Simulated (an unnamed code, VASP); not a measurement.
# One calculation of ZnF2, two programs

```
CELL_PARAMETERS angstrom
4.53130 0.00000 0.00000
0.00000 4.68537 0.00000
0.00000 0.00000 3.09521
ATOMIC_POSITIONS crystal
Zn 0.00000 0.00000 0.00000
Zn 0.50000 0.50000 0.50000
F 0.27550 0.32868 0.00000
F 0.22450 0.82868 0.50000
F 0.72450 0.67132 0.00000
F 0.77550 0.17132 0.50000
```

Alike in both runs: functional r2SCAN; k mesh 6 × 6 × 8; no spin polarisation.

The unnamed code relaxed the structure, and its values are those at the end. VASP's run is a single point on that final structure, the one shown.

```csv
,VASP,unnamed code
version,VASP 6.6.1,unnamed code
potentials or method,"VASP PAW PBE potentials, release 64 (Zn, F)","scalar-relativistic, plane waves, PAW"
plane-wave cutoff (eV),520,500
occupations,"gaussian, width 0.01 eV",fixed
valence electrons in the cell,52,52
```

|  | VASP | unnamed code | unnamed code less VASP |
| --- | --- | --- | --- |
| gap on the k mesh at the Fermi level (eV) | 4.26 | 4.33 | +0.066 |
| least direct gap on the mesh (eV) | 4.26 | 4.33 | +0.066 |
| pressure (GPa) | 6.2 | 5.4 | -0.80 |
| rms of the force components (eV/Å) | 0.007 | 0.000 | -0.0070 |

Caveats: the PAW data sets were made with another functional, which shifts forces and pressure a little (VASP). A k mesh can miss the band edges. r2SCAN opens gaps a little over a GGA but as a rule still falls short of measured ones.

How long it took:

- unnamed code: 42 s of wall time on 4 threads of an Intel Xeon at 2.7 GHz, started by `dft run input.yaml --threads 4 --pin off --max-ram 10240MiB --backend cpu --events-out ev --progress --plain --runs-dir out`.

Each run was timed once on a shared host, so it is rough. The unnamed code's time covers its whole relaxation, of 5 steps. The unnamed code was a development build. These times show the scale of the cost.
